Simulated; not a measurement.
**Zn5CdSe6 and its competing phases**

These are results of DFT PBE, scalar-relativistic, plane waves, PAW, not measurements. All cells share a 420 eV cutoff and Γ-centred k meshes spaced at most about 0.3 Å⁻¹ (2π included). No spin polarisation.

Energies over the elements count from the elements' standard structures at the same level, with no fitted energy shifts.

These are static total energies at zero pressure. The reference form of Se is held partly by dispersion forces, which this level lacks.

The competitors are the elements and 9 reference phases of this chemical system (from databases or known types, among them CdSe, CdSe2, Zn3Cd, Zn3CdSe4, Zn4CdSe5, ZnCd3Se4, ZnCdSe2, ZnSe), relaxed at the same level; other known phases may be missing.

The candidate was reached from: Zn and Cd ordered on zinc blende sites.

```
Zn Cd Se
1.0
     4.09733    0.00000    0.00000
     0.00000    4.09733    0.00000
     0.00000    0.00000   17.51685
Zn Cd Se
5 1 6
Direct
  0.00000 0.00000 0.83835
  0.50000 0.50000 0.00000
  0.00000 0.00000 0.16165
  0.50000 0.50000 0.32339
  0.50000 0.50000 0.67661
  0.00000 0.00000 0.50000
  0.50000 0.00000 0.91918
  0.00000 0.50000 0.08082
  0.50000 0.00000 0.24248
  0.00000 0.50000 0.40365
  0.50000 0.00000 0.59635
  0.00000 0.50000 0.75752
```

Question: Where does it stand against these competitors?

Answer: Not stable. Its formation energy is -0.693 eV/atom. The lowest competing mixture at this composition is this:

```tsv
phase	space group	source	share of atoms	ΔE_f (eV/atom)
CdSe	F-43m (No. 216)	Materials Project	0.1667	-0.633
ZnSe	F-43m (No. 216)	Materials Project	0.8333	-0.713
```

The mixture lies at -0.700 eV/atom, and the candidate lies 7 meV/atom above it. The candidate matches no cell in the subsets of the Crystallography Open Database and the Materials Project at hand. Such a margin is small enough for a metastable phase. Whether it is a true minimum wasn't tested by phonons.
